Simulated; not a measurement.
## Calculated ¹¹⁵In nuclear quadrupole resonance for Sr3InRhO6

Cell: a Materials Project structure (computed, not necessarily an observed phase), its atoms then relaxed with PBE in this cell.

```
Sr In Rh O
1.0
     4.86958    2.81145    3.86205
    -4.86958    2.81145    3.86205
     0.00000   -5.62291    3.86205
Sr In Rh O
6 2 2 12
Direct
  0.25000 0.61766 0.88234
  0.61766 0.88234 0.25000
  0.11766 0.75000 0.38234
  0.38234 0.11766 0.75000
  0.75000 0.38234 0.11766
  0.88234 0.25000 0.61766
  0.25000 0.25000 0.25000
  0.75000 0.75000 0.75000
  0.50000 0.50000 0.50000
  0.00000 0.00000 0.00000
  0.03999 0.90557 0.71165
  0.09443 0.28835 0.96001
  0.59443 0.46001 0.78835
  0.46001 0.78835 0.59443
  0.78835 0.59443 0.46001
  0.90557 0.71165 0.03999
  0.53999 0.21165 0.40557
  0.96001 0.09443 0.28835
  0.40557 0.53999 0.21165
  0.21165 0.40557 0.53999
  0.71165 0.03999 0.90557
  0.28835 0.96001 0.09443
```

Atoms are numbered from 1 in the order listed; like atoms form one site, named after its first atom.

All values are calculated (DFT, LDA, plane waves and PAW, scalar-relativistic, 420 eV cutoff, Γ-centred 3×3×3 k-points, Fermi–Dirac smearing 0.02 eV), not measured.

¹¹⁵In: I = 9/2, Q = 772.0 mb (year-2017 value). Static lattice, zero field.

**Question.** The simulated lines lie at 6.70, 13.4, 20.1, 26.8 MHz. What are |C_Q|, η and |V_zz| at In?

**Answer.** For I = 9/2 and η = 0 the lines are |C_Q|/24 times 1, 2, 3 and 4; η shifts the lowest up most. Here |C_Q| = 161 MHz, η = 0.00 and |V_zz| = 8.62 × 10²¹ V/m². The calculation gives V_zz negative; the lines don't show the sign. The site has 6 O at 2.25 Å.

An axis of threefold or higher order runs through In, so V_zz lies along it and η is zero.

At this cell the LDA pressure is -11 GPa, so with LDA the cell would shrink if it were relaxed. The largest force is 0.5 eV/Å, so the atoms aren't at the calculated equilibrium and relaxing them would move these values. Without spin–orbit coupling (the program notes it for In) the gradients can shift by some per cent, and by up to a factor of two, as the program warns.

The run took 17 s of wall time (17 s of CPU time) and 0.73 GiB at its peak, on 1 thread of Intel Xeon 6975P-C (Granite Rapids) (x86_64; 48 cores open to the job, memory cap 2.5 GiB, no GPU), a shared host with a load of 0.7 a core.
